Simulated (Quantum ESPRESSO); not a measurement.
AgAu:

```xyz
2
Lattice="3.0574 0.0000 0.0000 0.0000 3.0574 0.0000 0.0000 0.0000 4.2953" Properties=species:S:1:pos:R:3 pbc="T T T"
Ag    0.0000    0.0000    0.0000
Au    1.5287    1.5287    2.1476
```

The cell was built by a generator and needn't be a form met in nature.

| Property | Result |
| --- | --- |
| Program | Quantum ESPRESSO 7.5 |
| Task | relaxation of cell and atoms |
| Functional | BLYP |
| Dispersion | D3M(BJ) |
| Potentials or basis | GBRV 1.5 LDA |
| Cutoff | 612 eV |
| Density cutoff | 4898 eV |
| k mesh | 6 × 6 × 4 |
| Occupations | gaussian, width 0.05 eV |
| Spin | no spin polarisation |

At the start: pressure -11.9 GPa; volume 20.08 Å³/atom.

Where does the relaxation end?

Over 8 steps the energy falls by 110.6 meV/atom and the volume is 17.36 Å³/atom (-13.5 %); space group P4/mmm (No. 123, to 0.05 Å).

The path:
```
step  energy change (eV)  largest force (eV/Å)  pressure (GPa)  volume (Å³)
   1              0.0000                0.0000          -11.91        40.15
   2             -0.0835                0.0000          -10.54        38.89
   3             -0.1098                0.0000           12.92        32.10
   4             -0.2199                0.0000           -2.19        35.35
   5             -0.2214                0.0000           -0.32        34.82
   6             -0.2210                0.0000            0.02        34.73
   7             -0.2211                0.0000            0.04        34.73
   8             -0.2211                0.0000            0.09        34.71
```

Final structure:
```cif
data_structure
_symmetry_space_group_name_H-M 'P 1'
_symmetry_Int_Tables_number 1
_cell_length_a 2.9212
_cell_length_b 2.9212
_cell_length_c 4.0682
_cell_angle_alpha 90.000
_cell_angle_beta 90.000
_cell_angle_gamma 90.000
_cell_volume 34.71
loop_
_atom_site_label
_atom_site_type_symbol
_atom_site_fract_x
_atom_site_fract_y
_atom_site_fract_z
_atom_site_occupancy
Ag1 Ag 0.00000 0.00000 0.00000 1
Au1 Au 0.50000 0.50000 0.50000 1
```

Caveat: the k mesh is coarse (spacing up to 0.37 Å⁻¹), so the values aren't converged; the potentials were made for another functional, which shifts forces and pressure; pairwise dispersion overbinds metals, which lowers pressure and volume.

Run time: the Quantum ESPRESSO run behind this (2 atoms in its input) took 2.1 min (wall time) on one thread of AMD EPYC 9R14 (Zen 4). The host was shared, so the time is rough.
